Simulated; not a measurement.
Theory: DFT PBE, scalar-relativistic, plane waves, PAW. Settings: cutoff 420 eV, Γ-centred meshes spaced at most about 0.3 Å⁻¹ (2π included), Gaussian smearing. Spin is collinear.

All energies are static (0 K, no zero-point motion).

Two forms of MgMnC₆N₆ were relaxed alike.

1. (parallel moments up to 2.3 μB)

```
Mg Mn C N
1.0
     0.00000    5.38823    5.38823
     5.38823    0.00000    5.38823
     5.38823    5.38823    0.00000
Mg Mn C N
1 1 6 6
Direct
  0.00000 0.00000 0.00000
  0.50000 0.50000 0.50000
  0.78682 0.21318 0.21318
  0.21318 0.78682 0.21318
  0.21318 0.21318 0.78682
  0.21318 0.78682 0.78682
  0.78682 0.21318 0.78682
  0.78682 0.78682 0.21318
  0.67810 0.32190 0.32190
  0.32190 0.67810 0.32190
  0.32190 0.32190 0.67810
  0.32190 0.67810 0.67810
  0.67810 0.32190 0.67810
  0.67810 0.67810 0.32190
```

2. (parallel moments up to 2.3 μB)

```
Mg Mn C N
1.0
     0.00000    5.31110    5.31110
     5.31110    0.00000    5.31110
     5.31110    5.31110    0.00000
Mg Mn C N
1 1 6 6
Cartesian
  5.3111 5.3111 5.3111
  0.0000 0.0000 0.0000
  1.9744 5.3111 5.3111
  5.3111 1.9744 5.3111
  5.3111 5.3111 1.9744
  8.6478 5.3111 5.3111
  5.3111 8.6478 5.3111
  5.3111 5.3111 8.6478
  3.1389 5.3111 5.3111
  5.3111 3.1389 5.3111
  5.3111 5.3111 3.1389
  7.4833 5.3111 5.3111
  5.3111 7.4833 5.3111
  5.3111 5.3111 7.4833
```

Question: Which placement of the atoms is lower in energy, and by how much?

Answer: Cell 2 is lower, by 178 meV/atom. The two share one framework of sites and differ in which element sits where. Cell 1 has space group Fm-3m (No. 225), 22.3 Å³/atom and a gap of 1.61 eV on its mesh; cell 2 has space group Fm-3m (No. 225), 21.4 Å³/atom and a gap of 1.88 eV. The shortest distance is 1.17 Å (C–N) in cell 1 and 1.16 Å (C–N) in cell 2. The denser one is the lower, and pressure would at first widen the difference. Even the lower one lies +0.20 eV/atom against the reference forms of the elements (uncorrected), so neither is stable at this level. In cell 1, Mg has 6 C at 2.30 Å; Mn has 6 N at 1.92 Å; C has 1 N at 1.17 Å and 1 Mg at 2.30 Å; N has 1 C at 1.17 Å and 1 Mn at 1.92 Å. In cell 2, Mg is surrounded by 6 N at 2.17 Å; Mn is surrounded by 6 C at 1.97 Å; C has 1 N at 1.16 Å and 1 Mn at 1.97 Å; N has 1 C at 1.16 Å and 1 Mg at 2.17 Å. Both come from invented guesses.

Kohn–Sham gaps at this level usually fall short of measured ones. The magnetic state reached may not be the lowest. Cells relaxed within their symmetry can be saddle points.
